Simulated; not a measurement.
# 64-atom supercell of zincblende AlP

What do PBEsol, HSE06 and r²SCAN give for the perfect crystal in this cell, and at what cost?

All numbers are computed with an electronic-structure code (PAW, plane waves).

**1. Starting point**

64 atoms (32 Al, 32 P); a = 10.940 Å, b = 10.940 Å, c = 10.940 Å, α = 90.00°, β = 90.00°, γ = 90.00°.

The runs, in order: (2) PBEsol single point at the Γ point alone, on 7 threads; (3) HSE06 single point at the Γ point alone, on 7 threads; (4) r²SCAN single point at the Γ point alone, on 7 threads.

**2. PBEsol single point**

in.yaml

```yaml
crystal:
  lattice:
    - [10.940000, 0.000000, 0.000000]
    - [0.000000, 10.940000, 0.000000]
    - [0.000000, 0.000000, 10.940000]
  atoms:
    - { symbol: Al, position: [0.000000, 0.000000, 0.000000] }
    - { symbol: Al, position: [0.000000, 0.000000, 0.500000] }
    - { symbol: Al, position: [0.000000, 0.500000, 0.000000] }
    - { symbol: Al, position: [0.000000, 0.500000, 0.500000] }
    - { symbol: Al, position: [0.500000, 0.000000, 0.000000] }
    - { symbol: Al, position: [0.500000, 0.000000, 0.500000] }
    - { symbol: Al, position: [0.500000, 0.500000, 0.000000] }
    - { symbol: Al, position: [0.500000, 0.500000, 0.500000] }
    - { symbol: Al, position: [0.250000, 0.250000, 0.000000] }
    - { symbol: Al, position: [0.250000, 0.250000, 0.500000] }
    - { symbol: Al, position: [0.250000, 0.750000, 0.000000] }
    - { symbol: Al, position: [0.250000, 0.750000, 0.500000] }
    - { symbol: Al, position: [0.750000, 0.250000, 0.000000] }
    - { symbol: Al, position: [0.750000, 0.250000, 0.500000] }
    - { symbol: Al, position: [0.750000, 0.750000, 0.000000] }
    - { symbol: Al, position: [0.750000, 0.750000, 0.500000] }
    - { symbol: Al, position: [0.250000, 0.000000, 0.250000] }
    - { symbol: Al, position: [0.250000, 0.000000, 0.750000] }
    - { symbol: Al, position: [0.250000, 0.500000, 0.250000] }
    - { symbol: Al, position: [0.250000, 0.500000, 0.750000] }
    - { symbol: Al, position: [0.750000, 0.000000, 0.250000] }
    - { symbol: Al, position: [0.750000, 0.000000, 0.750000] }
    - { symbol: Al, position: [0.750000, 0.500000, 0.250000] }
    - { symbol: Al, position: [0.750000, 0.500000, 0.750000] }
    - { symbol: Al, position: [0.000000, 0.250000, 0.250000] }
    - { symbol: Al, position: [0.000000, 0.250000, 0.750000] }
    - { symbol: Al, position: [0.000000, 0.750000, 0.250000] }
    - { symbol: Al, position: [0.000000, 0.750000, 0.750000] }
    - { symbol: Al, position: [0.500000, 0.250000, 0.250000] }
    - { symbol: Al, position: [0.500000, 0.250000, 0.750000] }
    - { symbol: Al, position: [0.500000, 0.750000, 0.250000] }
    - { symbol: Al, position: [0.500000, 0.750000, 0.750000] }
    - { symbol: P, position: [0.125000, 0.125000, 0.125000] }
    - { symbol: P, position: [0.125000, 0.125000, 0.625000] }
    - { symbol: P, position: [0.125000, 0.625000, 0.125000] }
    - { symbol: P, position: [0.125000, 0.625000, 0.625000] }
    - { symbol: P, position: [0.625000, 0.125000, 0.125000] }
    - { symbol: P, position: [0.625000, 0.125000, 0.625000] }
    - { symbol: P, position: [0.625000, 0.625000, 0.125000] }
    - { symbol: P, position: [0.625000, 0.625000, 0.625000] }
    - { symbol: P, position: [0.375000, 0.375000, 0.125000] }
    - { symbol: P, position: [0.375000, 0.375000, 0.625000] }
    - { symbol: P, position: [0.375000, 0.875000, 0.125000] }
    - { symbol: P, position: [0.375000, 0.875000, 0.625000] }
    - { symbol: P, position: [0.875000, 0.375000, 0.125000] }
    - { symbol: P, position: [0.875000, 0.375000, 0.625000] }
    - { symbol: P, position: [0.875000, 0.875000, 0.125000] }
    - { symbol: P, position: [0.875000, 0.875000, 0.625000] }
    - { symbol: P, position: [0.375000, 0.125000, 0.375000] }
    - { symbol: P, position: [0.375000, 0.125000, 0.875000] }
    - { symbol: P, position: [0.375000, 0.625000, 0.375000] }
    - { symbol: P, position: [0.375000, 0.625000, 0.875000] }
    - { symbol: P, position: [0.875000, 0.125000, 0.375000] }
    - { symbol: P, position: [0.875000, 0.125000, 0.875000] }
    - { symbol: P, position: [0.875000, 0.625000, 0.375000] }
    - { symbol: P, position: [0.875000, 0.625000, 0.875000] }
    - { symbol: P, position: [0.125000, 0.375000, 0.375000] }
    - { symbol: P, position: [0.125000, 0.375000, 0.875000] }
    - { symbol: P, position: [0.125000, 0.875000, 0.375000] }
    - { symbol: P, position: [0.125000, 0.875000, 0.875000] }
    - { symbol: P, position: [0.625000, 0.375000, 0.375000] }
    - { symbol: P, position: [0.625000, 0.375000, 0.875000] }
    - { symbol: P, position: [0.625000, 0.875000, 0.375000] }
    - { symbol: P, position: [0.625000, 0.875000, 0.875000] }
kpoints:
  mp_grid: { grid: [1, 1, 1] }
hamiltonian:
  xc: pbesol
scf:
  occupations: { method: fermi_dirac, width: 0.01 }
output:
  forces: true
  eigenvalues: true
  stress: true
  populations: true
  eigenstates: { kpoints: [[0, 0, 0]], e_range: [-6.0, 6.0], localisation: true }
```

**3. Single point with HSE06**

in.yaml, as its differences from that of step 2:

```diff
@@ -73,3 +73,3 @@
 hamiltonian:
-  xc: pbesol
+  xc: hse06
 scf:
@@ -79,3 +79,2 @@
   eigenvalues: true
-  stress: true
   populations: true
```

**4. r²SCAN single point**

in.yaml, as its differences from that of step 3:

```diff
@@ -73,3 +73,3 @@
 hamiltonian:
-  xc: hse06
+  xc: r2scan
 scf:
```

**Question.** What will these runs give? Wanted: for each run, top filled to lowest empty; energy; pressure.

As calculated:

```
 level                     time  top filled to lowest empty (eV)  energy (eV/atom)  pressure (GPa)
PBEsol     11 s (7 CPU threads)                             1.42         -632.8137            0.43
 HSE06  2.5 min (7 CPU threads)                             2.28         -647.6782               -
r²SCAN     16 s (7 CPU threads)                             1.89         -650.4872               -
```

**Reading.** At the same k points, PBEsol gives a spacing 0.86 eV smaller and r²SCAN gives a spacing 0.38 eV smaller than the 2.28 eV of HSE06. A measured gap of Al32P32 is 2.505 eV (indirect; 4.2 K; a printed reference work, data compilation); the PBEsol 1.42 eV misses it by -43.4 %. 3 values of this kind are on record (2.45 to 3.62 eV); this one was drawn at random among those near their median. Other levels miss it by -9 % (HSE06), -24 % (r²SCAN). The calculated gaps hold no lattice vibrations or excitons. Exact exchange costs time: HSE06 ran about 14 times as long as PBEsol on the same kind of device. With one k point the spacing samples only the states that fold onto it, so it can exceed the gap over the zone.

**Sources of the measured values.**

From a printed reference work, data compilation, for a bulk crystal of Al32P32 at 4.2 K: band gap 2.505 eV (indirect).

Wall-clock times with 64 atoms in the input: PBEsol single point, 11 s; r2SCAN single point, 16 s; HSE06 single point, 2.5 min. They ran on 7 threads (processor not recorded). The times give a sense of scale, and aren't a controlled comparison. The program was a development build.
